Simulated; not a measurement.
These are results of DFT PBE, scalar-relativistic, plane waves, PAW, not measurements. Settings: cutoff 420 eV, Γ-centred meshes spaced at most about 0.3 Å⁻¹, and about 0.25 Å⁻¹ or finer for metals (2π included), Gaussian smearing. Spin is collinear in cells that carry moments; the others ran without spin or lost their moments.

Each guess is relaxed in cell and atoms at zero pressure, on a coarse mesh first where it starts far from rest and then on a converged one. The steps can't lower the symmetry of the start, but it can rise. Energies are static (0 K, no zero-point motion).

Two unrelaxed guesses for Ta2SiOF2:

Guess 1.

```xyz
6
Lattice="2.4407 -4.0632 0.0000 2.4407 4.0632 0.0000 0.0000 0.0000 3.9318" Properties=species:S:1:pos:R:3 pbc="T T T"
Ta    1.2203   -2.0316    1.9659
Ta    1.2203    2.0316    1.9659
Si    2.4407    0.0000    1.9659
O     0.0000    0.0000    0.0000
F     2.4407   -1.3342    0.0000
F     2.4407    1.3342    0.0000
```

Guess 2.

```xyz
6
Lattice="3.4194 0.0000 0.0000 0.0000 3.4194 0.0000 0.0000 0.0000 5.8464" Properties=species:S:1:pos:R:3 pbc="T T T"
Ta    1.7097    0.0000    5.8116
Ta    0.0000    1.7097    5.8116
Si    0.0000    0.0000    1.0214
O     1.7097    1.7097    4.8679
F     0.0000    0.0000    3.6957
F     1.7097    1.7097    2.1692
```

Question: Do they relax into the same structure? If not, which is lower?

Answer: No. Guess 2 ends lower, by 1.20 eV/atom. Guess 1: Cmmm at 13.0 Å³/atom → Cmmm at 15.0 Å³/atom; Guess 2: P4mm at 11.4 Å³/atom → P4mm at 16.6 Å³/atom. The shortest distance is 2.31 Å (Ta–F) in the end of guess 1 and 1.65 Å (Si–F) in the end of guess 2. End of guess 1. Conventional cell: a = 5.255 Å, b = 9.054 Å, c = 3.785 Å. Ta has 4 F at 2.31 Å, 2 Si at 2.62 Å and 2 Ta at 2.63 Å; Si is surrounded by 4 Ta at 2.62 Å, 4 F at 2.79 Å and 4 O at 3.24 Å; around O lie 2 F at 2.48 Å, 8 Ta at 3.23 Å and 4 Si at 3.24 Å; F has 4 Ta at 2.31 Å, 1 O at 2.48 Å, 2 F at 2.66 Å and 2 Si at 2.79 Å. End of guess 2. Conventional cell: a = 4.047 Å, c = 6.090 Å. Ta is surrounded by 2 O at 2.17 Å, 2 Si at 2.55 Å, 2 F at 2.59 Å and 4 Ta at 2.86 Å; Si has 1 F at 1.65 Å, 4 Ta at 2.55 Å and 4 F at 2.86 Å; around O lie 4 Ta at 2.17 Å and 1 F at 2.39 Å; F on its first site has 1 Si at 1.65 Å; 1 more site not described.

Ends held by symmetry can be saddle points. Neither end is the lowest form computed: that has space group P3m1 (No. 156) and lies 157 meV/atom below the better end. No dispersion correction is applied, so the spacing and binding between layers, chains or molecules are poorly described (P4mm), and this can change margins and order among such cells. Spin–orbit coupling, which can matter for Ta, is left out. The magnetic state reached may not be the lowest. Some candidate types were left out of the draw beforehand, so a known form may be missing.
